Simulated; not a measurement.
Level of theory: DFT PBE, scalar-relativistic, plane waves, PAW. All cells share a 420 eV cutoff and Γ-centred k meshes spaced about 0.3 Å⁻¹ or finer (0.25 for metals, 2π included). These runs have no spin polarisation.

These are static total energies at zero pressure.

Two relaxed structures of LaNbF₂:

1.

```
La Nb F
1.0
     3.68984    0.00000    0.00000
     0.00000    3.68984    0.00000
     0.00000    0.00000   10.38723
La Nb F
2 2 4
Cartesian
  1.8449 0.0000 8.6271
  0.0000 1.8449 1.7601
  1.8449 1.8449 5.1936
  0.0000 0.0000 5.1936
  1.8449 1.8449 0.0000
  0.0000 0.0000 0.0000
  1.8449 0.0000 1.9012
  0.0000 1.8449 8.4860
```

2.

```
La Nb F
1.0
     4.38997    0.00000    0.00000
     0.00000    3.66450    6.03513
     0.00000   -3.66450    6.03513
La Nb F
2 2 4
Direct
  0.00000 0.55112 0.55112
  0.00000 0.92677 0.92677
  0.50000 0.34184 0.34184
  0.00000 0.26289 0.26289
  0.50000 0.97537 0.97537
  0.00000 0.73960 0.73960
  0.00000 0.91861 0.28380
  0.00000 0.28380 0.91861
```

Question: Which would you expect to be lower, and how large is the difference?

Answer: Cell 1 is lower, by 275 meV/atom. Cell 1 has space group P4/nmm (No. 129), 17.7 Å³/atom and no gap on its mesh; cell 2 has space group Amm2 (No. 38), 24.3 Å³/atom and no gap. Counting F atoms around La and Nb (those within 1.25 times the shortest such distance or 1.15 times the sum of covalent radii; a plus sign parts nearer from farther groups; the shortest distance is added where it exceeds 1.18 times the sum of covalent radii; a slash parts the counts of unlike sites), cell 1 has La 8, Nb 4 from 3.8 Å and cell 2 has La 3/3+2, Nb 2/6+9 from 3.9 Å. The denser one is the lower, and pressure would at first widen the difference. Both come from trial cells of a structure search, whose lowest cell (P4/nmm, 16.4 Å³/atom) lies 221 meV/atom below the lower of the two.

A magnetic state wasn't ruled out in cells without spin, among them P4/nmm, Amm2. With atoms moved at random, cell 1 (by 221 meV/atom) fell into a lower structure. Cell 2 had no clear such test and can be a saddle point. Some candidate types were left out of the draw beforehand, so a known form may be missing.

Wall times, where recorded: PBE cell relaxation (3 runs, 8 atoms), 76 s to 4.6 min each on one thread; PBE phonon run, 6.8 min on 3 threads. They ran on Intel Xeon 6975P-C (Granite Rapids). Launch command of the longest: `dft run input.yaml --threads 3 --pin off --max-ram 7680MiB --backend cpu --events-out ev --progress --plain --runs-dir out`. Each time covers all that its run computed. The hosts were shared with other jobs. The program was a development build.
